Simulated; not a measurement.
Method: PBE, scalar-relativistic; collinear spin; PAW, 420 eV, 10×10×8 k-mesh, Gaussian smearing of 0.05 eV; PAW files: the program's generated set soft_2.

The calculation on XPd, where X is one element, gave:

```yaml
Space_group: Cmcm (No. 63)
Conventional_cell: a = 3.795 Å, b = 10.715 Å, c = 4.578 Å, α = 90.00°, β = 90.00°, γ = 90.00°
Volume: 23.27 Å³/atom
Band_gap: zero (metallic)
Density_of_states_at_the_Fermi_level: 0.84 states/(eV·atom)
Magnetic_state: ferromagnetic (the only order tried)
Site_spin_moments: X 6.98 μB
Spin_moment_of_the_cell: 14.33 μB
Bader_charges: X 1.38; Pd -1.38 e
f_electrons_orthogonalised_atomic_orbitals: X 7.12
Formation_energy_from_the_elements_0_K_uncorrected: -0.87 eV/atom
```

Sites: X on 4c, Pd on 4c.

Q: Which element is X?
A. Gd
B. Tb
C. Dy
D. Eu

A: A. X is Gd, so the compound is GdPd.

The start was a prototype's sites filled with these elements; the Crystallography Open Database holds the compound in this structure.

Without a U the 4f levels of Gd lie too near the Fermi level, so their share of the states there, and what hangs on it, is overstated. These numbers lack spin–orbit coupling. The run wasn't fully tested for a lower electronic state. Site moments are of spin, integrated over atomic spheres. The relaxed cell is 4 % larger in volume than the cell of this structure in the Crystallography Open Database (22.41 Å³/atom, 1968).

The run behind this (4 atoms in its input, 2 SCF iterations) took 3.5 min of wall time on 2 threads of Arm Neoverse V1, with a peak memory of 1.9 GiB. Launch command: `dft run input.yaml --threads 2 --pin off --max-ram 2662MiB --backend cpu --events-out ev --progress --plain --runs-dir out`. The host was shared with other jobs. The program was a development build.
